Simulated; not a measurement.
# Notes on ThSi$_{2}$Os$_{2}$

```yaml
crystal:
  lattice:
    - [0.00000, 4.18702, 0.00000]
    - [4.18702, 0.00000, 0.00000]
    - [2.09351, 2.09351, -5.03003]
  atoms:
    - { symbol: Si, position: [0.37500, 0.37500, 0.25000] }
    - { symbol: Si, position: [0.62500, 0.62500, 0.75000] }
    - { symbol: Os, position: [0.75000, 0.25000, 0.50000] }
    - { symbol: Os, position: [0.25000, 0.75000, 0.50000] }
    - { symbol: Th, position: [0.00000, 0.00000, 0.00000] }
```

Single point with r2SCAN, no spin polarisation. Cutoff 500 eV, PAW datasets, 9×9×9 Γ-centred k mesh, fermi-dirac filling (width 0.1 eV).

Forces: The largest is on Si1 (and as large on other atoms): 1.14 eV/Å, components (0.00, 0.00, -1.14). It makes 59° with the line to a nearest neighbour, Os3 at 2.44 Å.
Electronic structure: It is a metal, with about 2.7 states/eV a cell as the mean within 0.25 eV of the Fermi level, mostly Os d (50 %) and Th d (18 %).
Stress: The pressure is -4.3 GPa (compression positive), so with the atoms held at these fractions the cell would first shrink; the forces are large, so a full relaxation may end otherwise. The principal stresses -7.9, -2.6, -2.6 GPa differ, so its shape would change too.
Formation energy: -0.80 eV an atom against the elements' usual phases (free molecules for gases, crystals otherwise, with no correction for O₂ or N₂), so it is bound against them; other compounds may still compete. Relaxing would lower it.
Charges: Bader charges in e: Th +1.91, Si +0.31, Os -1.27. In the mean Th gives up most and Os takes most.

Origin: a known structure type with other elements, at an estimated volume, so it need not be a known compound.

Cost: the run behind this (5 atoms in its input) took 68 s (wall time) on one thread (processor not recorded). The program was a development build.
